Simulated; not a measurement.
## Ga2Sn2O3: competing structures

Level of theory: DFT PBE, scalar-relativistic, plane waves, PAW. All cells share a 420 eV cutoff and Γ-centred k meshes spaced at most about 0.3 Å⁻¹ (about 0.25 or finer for metals, 2π included). No spin polarisation.

Energies over the elements count from the elements' standard structures at the same level (O₂ as a molecule), with no fitted energy shifts. The references include grey tin.

These are static total energies at zero pressure. Only the structures computed here compete, so a lower one can exist. Weakly bound directions are ill-defined at this level, which has no dispersion term (R-3m), and this can change margins and order among such cells. Kohn–Sham gaps at this level usually fall short of measured ones.

Invented guesses were relaxed alike, and ends that match in structure were merged. ΔE counts from the first row. Coordination counts O atoms around Ga and Sn (those within 1.25 times the shortest such distance or 1.15 times the sum of covalent radii, 1.27 where that leaves under three; a plus sign parts nearer from farther groups; the shortest distance is added where it exceeds 1.18 times the sum of covalent radii; a slash parts the counts of unlike sites). The ends were matched against large subsets of the Crystallography Open Database and the Materials Project, so a missing match doesn't prove that a structure is unreported.

```
#                         reached from  type and space group  atoms  Å³/atom                   coordination  ΔE (meV/atom)  gap on mesh (eV)  in databases
1  a cell proposed by chemical analogy        R-3m (No. 166)      7     17.3        Ga 3+3, Sn 3 from 4.1 Å              0              0.00      no match
2  a cell proposed by chemical analogy       I2_13 (No. 199)     14     25.9                     Ga 3, Sn 3            161              1.52      no match
3                          random cell         P4mm (No. 99)      7     20.0  Ga 1/4, Sn 1+4/4+4 from 3.8 Å            189              0.00      no match
```

The lowest: Space group R-3m (No. 166), trigonal, a = 3.108 Å, c = 43.360 Å. Around Ga lie 3 O at 1.93 Å and 3 O at 2.28 Å; Sn is surrounded by 6 Sn at 3.11 Å and 3 Sn at 3.32 Å; O on a site of symmetry 3m is surrounded by 3 Ga at 1.93 Å; O on a site of symmetry -3m has 6 Ga at 2.28 Å. Its energy over the elements is −1.10 eV/atom. A negative formation energy is needed for stability but isn't enough: competing phases decide. An observed structure of this formula, if there is one, may be missing.

```
Ga Sn O
1.0
     1.55403    0.89722   14.45325
    -1.55403    0.89722   14.45325
     0.00000   -1.79444   14.45325
Ga Sn O
2 2 3
Direct
  0.69898 0.69898 0.69898
  0.30102 0.30102 0.30102
  0.13440 0.13440 0.13440
  0.86560 0.86560 0.86560
  0.38232 0.38232 0.38232
  0.61768 0.61768 0.61768
  0.00000 0.00000 0.00000
```

The second: Space group I2_13 (No. 199), cubic, a = 8.987 Å. Around Ga lie 3 O at 2.22 Å; Sn is surrounded by 3 O at 2.15 Å; O is surrounded by 2 Sn at 2.15 Å, 2 Ga at 2.22 Å and 4 O at 2.75 Å. Counting O atoms around Ga and Sn, the first has Ga 3+3, Sn 3 from 4.1 Å and the second has Ga 3, Sn 3. Cells relaxed within their symmetry can be saddle points. Some types were kept out of the candidates beforehand, so the set may lack a known form.
